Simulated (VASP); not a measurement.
# NaCl: G0W0 on PBE, by k mesh and long-wave term of the screening

NaCl, Fm-3m (no. 225), 2 atoms in the cell. PBE, GW; PAW potentials Cl_GW, Na_sv_GW (PBE set).

| k mesh | Long-wave term of the screening | Quasiparticle gap on the mesh (eV) | Gap of the starting point on the mesh (eV) | Quasiparticle gap at the zone centre (eV) | Starting gap at the zone centre (eV) | Correction of the gap between the band edges on the mesh (eV) | Time (s) |
|---|---|---|---|---|---|---|---|
| 3 × 3 × 3 | perturbation theory (k.p) | 7.99 | 5.21 | 7.99 | 5.21 | 2.78 | 10 |
| 3 × 3 × 3 | finite differences along k (LPEAD) | 8.10 | 5.21 | 8.10 | 5.21 | 2.89 | 10 |
| 4 × 4 × 4 | perturbation theory (k.p) | 8.02 | 5.22 | 8.02 | 5.22 | 2.80 | 25 |
| 4 × 4 × 4 | finite differences along k (LPEAD) | 8.04 | 5.22 | 8.04 | 5.22 | 2.82 | 25 |
| 6 × 6 × 6 | perturbation theory (k.p) | 8.00 | 5.22 | 8.00 | 5.22 | 2.78 | 121 |
| 6 × 6 × 6 | finite differences along k (LPEAD) | 8.01 | 5.22 | 8.01 | 5.22 | 2.78 | 124 |

Limits: rows 1, 2: the gaps are those between levels on the mesh, so a band edge that lies off it isn't seen; an odd mesh misses the points of the zone boundary, where band edges often lie; rows 3, 4, 5, 6: the gaps are those between levels on the mesh, so a band edge that lies off it isn't seen.

## Input of the first row

INCAR.step1:
```
PREC = Accurate
ENCUT = 450
ISMEAR = 0
SIGMA = 0.05
LASPH = True
LREAL = False
GGA = PE
ALGO = Normal
EDIFF = 1E-8
NELM = 150
LWAVE = True
LCHARG = False
KPAR = 4
```

INCAR.step2, as INCAR.step1 but for:
```
- ALGO = Normal
- NELM = 150
+ ALGO = Exact
+ NELM = 1
+ ISTART = 1
+ NBANDS = 124
+ LOPTICS = True
```

INCAR.step3:
```
PREC = Accurate
ENCUT = 450
ISMEAR = 0
SIGMA = 0.05
LASPH = True
LREAL = False
GGA = PE
ALGO = EVGW0
NBANDS = 124
NBANDSGW = 12
ENCUTGW = 130
NOMEGA = 50
PRECFOCK = Fast
ISTART = 1
LWAVE = False
LCHARG = False
NELMGW = 1
OMEGAMAX = 20
KPAR = 4
```

KPOINTS:
```
k-points
0
Gamma
  3 3 3
```

POSCAR:
```
NaCl
1.0
    0.0000000000      2.7940632177      2.7940632177
    2.7940632177      0.0000000000      2.7940632177
    2.7940632177      2.7940632177      0.0000000000
Cl Na
1 1
Direct
    0.5000000000      0.5000000000      0.5000000000
    0.0000000000      0.0000000000      0.0000000000
```

Commands (each step's output is kept before the next begins):
```
cat potpaw_PBE.64/Cl_GW/POTCAR potpaw_PBE.64/Na_sv_GW/POTCAR > POTCAR
cp INCAR.step1 INCAR
mpirun -np 4 vasp_std > vasp.out
cp INCAR.step2 INCAR
mpirun -np 4 vasp_std > vasp.out
cp INCAR.step3 INCAR
mpirun -np 4 vasp_std > vasp.out
```

Changes of the last row against the first:
```
(step 2)
+ LPEAD = True
(KPOINTS)
-  3 3 3
+  6 6 6
```

VASP 6.6.1 took 10 s on 4 cores (AMD EPYC 9R45 (Zen 5)), a shared host.
